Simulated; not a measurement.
## What moves the spin moment of the cell of MnN?

```xyz
2
Lattice="0.0000 2.0534 2.0534 2.0534 0.0000 2.0534 2.0534 2.0534 0.0000" Properties=species:S:1:pos:R:3 pbc="T T T"
Mn    0.0000    0.0000    0.0000
N     2.0534    2.0534    2.0534
```

Atoms are numbered in the order listed.

The conventional cell has a = 4.107 Å, b = 4.107 Å, c = 4.107 Å, α = 90.00°, β = 90.00°, γ = 90.00°. Mn (atom 1) is surrounded by 6 N at 2.05 Å. N (atom 2) is surrounded by 6 Mn at 2.05 Å.

The cell was built from the rocksalt type and relaxed in the same program, and has space group Fm-3m; it needn't be a known or the stable phase.

The magnetic state is the one reached from the start moments; no search over orders was made, so it needn't be the ground state.

Level of theory: DFT, PBE, all-electron LAPW, scalar-relativistic.

Sampling and basis: a Γ-centred 14×14×14 k mesh, Fermi–Dirac smearing of 0.05 eV, basis error target 0.25 meV/atom, spin-polarised from start moments Mn1 4 μB.

In this reference run the spin moment of the cell is 2.82 μB. Each change below is made alone, on the same k mesh, with fractional coordinates held unless an atom is moved; x, y and z are the Cartesian axes. Moments of metals move by some hundredths of a μB with the k mesh.

Problem. Order the changes by the shift of the spin moment of the cell, most negative first.
A. volume scaled by 0.96
B. volume scaled by 1.02
C. volume scaled by 1.04
D. spin-orbit coupling on
E. functional r2scan
F. volume scaled by 0.98

Solution. A (-0.19 μB), F (-0.11 μB), D (0.00 μB), B (+0.13 μB), C (+0.27 μB), E (+0.66 μB).

Run times: 7 timed runs behind this (inputs of 2 atoms) took 24 s to 11 min of wall time each (median 27 s), on one thread of Arm Neoverse V1 (where recorded). Launch command: `dft run input.yaml --threads 1 --pin off --max-ram 3072MiB --backend cpu --events-out ev --progress --plain --runs-dir out`. Some hosts were shared, and the program was a development build.
